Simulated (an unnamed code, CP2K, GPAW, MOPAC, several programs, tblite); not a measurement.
## ZnGeAs2 (ordering on wurtzite) from semi-empirical methods to plane-wave DFT

ZnGeAs2, ordered on the wurtzite lattice (P3m1) with 4 atoms a cell, relaxed with r2SCAN in the unnamed code, was computed with several methods. Space group P3m1 (No. 156), trigonal; conventional cell a = 4.006 Å, c = 6.571 Å, 22.83 Å³ an atom. Around Zn lie 4 As at 2.39–2.56 Å; around Ge lie 4 As at 2.39–2.53 Å; around As lie 3 Ge at 2.53 Å and 1 Zn at 2.56 Å; around As lie 3 Zn at 2.39 Å and 1 Ge at 2.39 Å. The cell comes from a prototype generator: it can be a known phase or a hypothetical one. Spin polarisation is off.

```
Zn Ge As
1.0
     4.00617    0.00000    0.00000
    -2.00308    3.46944    0.00000
     0.00000    0.00000    6.57083
Zn Ge As
1 1 2
Direct
  0.33333 0.66667 0.97632
  0.66667 0.33333 0.52231
  0.33333 0.66667 0.36523
  0.66667 0.33333 0.88614
```

Gaps and times are for a single point on this cell; volume and bulk modulus come from each method's own relaxation or energy curve at fixed shape, which is too stiff where a cell has free coordinates or axes. Times are rough, from shared hosts (Arm Neoverse V2), and each method has its own mesh and cell size. A double dagger marks a value from a curve with shape and coordinates held. PM6 (MOPAC) and PM7 (MOPAC): levels, charges or heat of formation failed a check of plausibility, so no values are given. PM6 (MOPAC), PM7 (MOPAC), GFN1-xTB (tblite), GFN2-xTB (tblite) treat a cluster of cells at its zone centre, which samples few k points: where these miss a band edge, the gap comes out too large for that reason alone. Gaps from k meshes are read at a limited set of points (mesh, symmetry points, PBE's band edges), so each method's own least gap may be somewhat smaller. xTB and the PM methods were fitted mostly to molecules, and can miss a solid's gap by electronvolts. Minimal bases can be far off for gaps. d marks a direct gap, i an indirect one (no mark: not told apart), a dash a value that wasn't computed or didn't pass its checks.

```json
{"method": "light PBE (260 eV and a coarse mesh)", "kind": "light plane-wave", "gap (eV)": "overlap 0.48", "own volume (Å³/atom)": "–", "bulk modulus (GPa)": "–", "atoms computed": "4", "processor time": "2.8 s"}
{"method": "GFN1-xTB (tblite)", "kind": "tight binding", "gap (eV)": "0", "own volume (Å³/atom)": "–", "bulk modulus (GPa)": "–", "atoms computed": "72", "processor time": "–"}
{"method": "GFN2-xTB (tblite)", "kind": "tight binding", "gap (eV)": "0.25", "own volume (Å³/atom)": "–", "bulk modulus (GPa)": "–", "atoms computed": "72", "processor time": "–"}
{"method": "PBE/SZV (CP2K)", "kind": "small basis", "gap (eV)": "overlap 0.20", "own volume (Å³/atom)": "24.71‡", "bulk modulus (GPa)": "63‡", "atoms computed": "4", "processor time": "–"}
{"method": "PM6 (MOPAC)", "kind": "semi-empirical", "gap (eV)": "–", "own volume (Å³/atom)": "–", "bulk modulus (GPa)": "–", "atoms computed": "72", "processor time": "–"}
{"method": "PBE", "kind": "semilocal", "gap (eV)": "overlap 0.46", "own volume (Å³/atom)": "23.72", "bulk modulus (GPa)": "58‡", "atoms computed": "4", "processor time": "18 s"}
{"method": "PBE/DZVP (CP2K)", "kind": "small basis", "gap (eV)": "overlap 0.37", "own volume (Å³/atom)": "24.14‡", "bulk modulus (GPa)": "58‡", "atoms computed": "4", "processor time": "–"}
{"method": "PBE/single zeta (GPAW)", "kind": "small basis", "gap (eV)": "overlap 0.39", "own volume (Å³/atom)": "–", "bulk modulus (GPa)": "–", "atoms computed": "4", "processor time": "–"}
{"method": "PM7 (MOPAC)", "kind": "semi-empirical", "gap (eV)": "–", "own volume (Å³/atom)": "–", "bulk modulus (GPa)": "–", "atoms computed": "72", "processor time": "–"}
{"method": "r2SCAN", "kind": "semilocal", "gap (eV)": "overlap 0.38", "own volume (Å³/atom)": "22.83", "bulk modulus (GPa)": "68‡", "atoms computed": "4", "processor time": "50 s"}
```

Volumes against r2SCAN's: PBE +3.9 %.

With PBE and r2SCAN the bands overlap or touch, or nearly. Semilocal functionals can close a real gap, so this doesn't show a metal; small gaps of other methods may in turn close between the points read or with spin-orbit coupling, and the solid may be a semimetal.

The runs are scalar-relativistic, without spin-orbit coupling.
